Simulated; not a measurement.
The calculation used DFT PBE, scalar-relativistic, plane waves, PAW. All cells share a 420 eV cutoff and Γ-centred k meshes spaced at most about 0.3 Å⁻¹ (about 0.25 or finer for metals, 2π included). No spin polarisation.

These are static total energies at zero pressure.

Problem. Which of these relaxed structures of Sn3As is the lowest in energy?
A.

```cif
data_structure
_symmetry_space_group_name_H-M 'Im-3m'
_symmetry_Int_Tables_number 229
_cell_length_a 6.0075
_cell_length_b 6.0075
_cell_length_c 6.0075
_cell_angle_alpha 90.000
_cell_angle_beta 90.000
_cell_angle_gamma 90.000
_cell_volume 216.81
loop_
_atom_site_label
_atom_site_type_symbol
_atom_site_symmetry_multiplicity
_atom_site_Wyckoff_symbol
_atom_site_fract_x
_atom_site_fract_y
_atom_site_fract_z
_atom_site_occupancy
Sn1 Sn 6 b 0.50000 0.00000 0.00000 1
As1 As 2 a 0.00000 0.00000 0.00000 1
```

B.

```cif
data_structure
_symmetry_space_group_name_H-M 'P6/mmm'
_symmetry_Int_Tables_number 191
_cell_length_a 5.4257
_cell_length_b 5.4257
_cell_length_c 5.3482
_cell_angle_alpha 90.000
_cell_angle_beta 90.000
_cell_angle_gamma 120.000
_cell_volume 136.35
loop_
_atom_site_label
_atom_site_type_symbol
_atom_site_symmetry_multiplicity
_atom_site_Wyckoff_symbol
_atom_site_fract_x
_atom_site_fract_y
_atom_site_fract_z
_atom_site_occupancy
Sn1 Sn 2 c 0.33333 0.66667 0.00000 1
Sn2 Sn 1 b 0.00000 0.00000 0.50000 1
As1 As 1 a 0.00000 0.00000 0.00000 1
```

Solution. A. The other, B, lies 0.43 eV/atom higher. Forms: A Im-3m; B Li3N type, P6/mmm. Counting Sn atoms around As (those within 1.25 times the shortest such distance or 1.15 times the sum of covalent radii; a plus sign parts nearer from farther groups): A has As 6; B has As 2+6. Both come from invented guesses. The lowest form computed isn't among them: it has space group R-3m (No. 166), 27.6 Å³/atom and lies 46 meV/atom below the best shown. Even the lowest of the cells shown lies +0.05 eV/atom against the elements.

In Im-3m, P6/mmm an odd number of electrons in the primitive cell allows no gap without spin; a larger cell or a magnetic state could open one. Cells relaxed within their symmetry can be saddle points. Some types were kept out of the candidates beforehand, so the set may lack a known form.
